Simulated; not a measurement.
CdO: all-electron results

```yaml
crystal:
  lattice:
    - [2.93253, 0.00000, 0.00000]
    - [0.00000, 2.93253, 0.00000]
    - [0.00000, 0.00000, 2.93253]
  atoms:
    - { symbol: Cd, position: [0.00000, 0.00000, 0.00000] }
    - { symbol: O, position: [0.50000, 0.50000, 0.50000] }
```

Atom numbers follow the list: Cd1, O2.

Conventional cell: a = 2.933 Å, b = 2.933 Å, c = 2.933 Å, α = 90.00°, β = 90.00°, γ = 90.00°. Around Cd (atom 1) lie 8 O at 2.54 Å. Around O (atom 2) lie 8 Cd at 2.54 Å.

The structure comes from a relaxation in the same program, started in the CsCl type, and has space group Pm-3m. Whether it is a known phase or the ground state wasn't checked.

All numbers are computed: DFT, PBE, all-electron LAPW, scalar-relativistic; DFT, PBE, PAW with the program's default frozen-core files, scalar-relativistic.

For LAPW: a Γ-centred 13×13×13 k mesh, Fermi–Dirac smearing of 0.03 eV, basis error target 0.25 meV/atom, no spin polarisation. PAW takes a cutoff of 420 eV at this cell. The runs share mesh, smearing and spin set-up. Values come from LAPW unless marked.

```json
{"Density of states at the Fermi level (0.2 eV bin)": "0.14 states/eV per cell", "Pressure at this cell": "-0.03 GPa", "Volume per atom": "12.61 Å³"}
```

Problem. Predict this quantity. Bader charges (from the PAW run).

Solution. Cd1 +1.11, O2 -1.11 e.

Problem. Give the computed value. Band gap.

Solution. none: bands cross the Fermi level, a metal.

Problem. Give the computed value. Löwdin charges (with 0.20 e of the cell spilling out of the atomic basis, so their sizes and signs hang on that basis).

Solution. Cd1 1.31, O2 -1.11 e.

Of two timed runs behind this (inputs of 2 atoms), the shorter needed 10 s of wall time and the longer 24 s, on one thread of Arm Neoverse V2. Launch command: `dft run input.yaml --threads 1 --pin off --max-ram 2048MiB --backend cpu --events-out ev --progress --plain --runs-dir out`. The hosts were shared, and the program was a development build.
